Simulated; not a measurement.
Theory: DFT PBE, scalar-relativistic, plane waves, PAW. Settings: cutoff 420 eV, Γ-centred meshes spaced at most about 0.3 Å⁻¹, and about 0.25 Å⁻¹ or finer for metals (2π included), Gaussian smearing. No spin polarisation.

Each guess is relaxed in cell and atoms at zero pressure, on a coarse mesh first where it starts far from rest and then on a converged one. The steps can't lower the symmetry of the start, but it can rise. Energies are static (0 K, no zero-point motion).

Two unrelaxed guesses for NaTe2:

A.

```
Na Te
1.0
     0.00000    3.48713    3.48713
     3.48713    0.00000    3.48713
     3.48713    3.48713    0.00000
Na Te
1 2
Direct
  0.00000 0.00000 0.00000
  0.25000 0.25000 0.25000
  0.75000 0.75000 0.75000
```

B.

```
Na Te
1.0
     4.25868    0.00000    0.00000
    -2.12934    3.68812    0.00000
     0.00000    0.00000    5.02416
Na Te
1 2
Direct
  0.00000 0.00000 0.00000
  0.33333 0.66667 0.50000
  0.66667 0.33333 0.50000
```

Problem. Do they relax into the same structure? If not, which is lower?

Solution. No. B ends lower, by 39 meV/atom. A: Fm-3m at 28.3 Å³/atom → Fm-3m (fluorite type) at 31.2 Å³/atom; B: P6/mmm at 26.3 Å³/atom → P6/mmm at 30.4 Å³/atom. Counting Te atoms around Na (those within 1.25 times the shortest such distance or 1.15 times the sum of covalent radii; the shortest distance is added where it is long for a bond), the end of A has Na 8 and the end of B has Na 12 from 3.7 Å. End of A. Conventional cell: a = 7.207 Å. Na is surrounded by 8 Te at 3.12 Å; around Te lie 4 Na at 3.12 Å and 6 Te at 3.60 Å. End of B. Conventional cell: a = 5.654 Å, c = 3.290 Å. Na is surrounded by 2 Na at 3.29 Å and 12 Te at 3.66 Å; around Te lie 5 Te at 3.26–3.29 Å and 6 Na at 3.66 Å.

Ends held by symmetry can be saddle points. Neither end is the lowest form computed: that has space group P4/mmm (No. 123) and lies 244 meV/atom below the better end. Spin–orbit coupling, which can matter for Te, is left out. In P6/mmm, Fm-3m an odd number of electrons in the primitive cell allows no gap without spin; a larger cell or a magnetic state could open one. Some candidate types were left out of the draw beforehand, so a known form may be missing.
